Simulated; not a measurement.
Consider a crystal of Y3F in space group P6/mmm (No. 191), with Y on 3f; F on 1a.

All numbers below come from DFT PBE, scalar-relativistic, plane waves, PAW. Cutoff 420 eV, Γ-centred mesh, Gaussian smearing, no spin polarisation.

Formation energies are uncorrected and refer to the elements' standard structures at the same level (F₂ as a molecule).

Q: Give the relaxed lattice parameters and positions.

A:

Space group P6/mmm (No. 191). a = 6.267 Å, b = 6.267 Å, c = 3.362 Å, α = 90.00°, β = 90.00°, γ = 120.00°
| atom | site | symmetry | x | y | z |
| --- | --- | --- | --- | --- | --- |
| Y | 3f | mmm | 0.5000 | 0.0000 | 0.0000 |
| F | 1a | 6/mmm | 0.0000 | 0.0000 | 0.0000 |

Y is surrounded by 2 F at 3.13 Å, 4 Y at 3.13 Å and 2 Y at 3.36 Å; F is surrounded by 6 Y at 3.13 Å and 2 F at 3.36 Å. Another local minimum with the same sites may exist.

Q: And its energy and gap?

A: The energy over the elements is −0.09 eV/atom and the gap on the 9×9×14 mesh of the 4-atom cell is 0 eV (a metal).

The last run used Gaussian smearing of 0.10 eV. The cell is a metal run without spin; a magnetic state may lie lower. A structure relaxed within its symmetry needn't be a true minimum. Another cell of Y3F relaxed alike, in Pm-3m, lies 63 meV/atom lower, so this cell isn't the stable form at this level.

Wall-clock times with 4 atoms in the input, where recorded: PBE single point, 3.9 s; PBE cell relaxation (4 runs), 6.1 to 91 s each. They ran on one thread of Intel Xeon Platinum 8375C (Ice Lake). The times give a sense of scale, and aren't a controlled comparison. The hosts were shared, and the program was a development build.
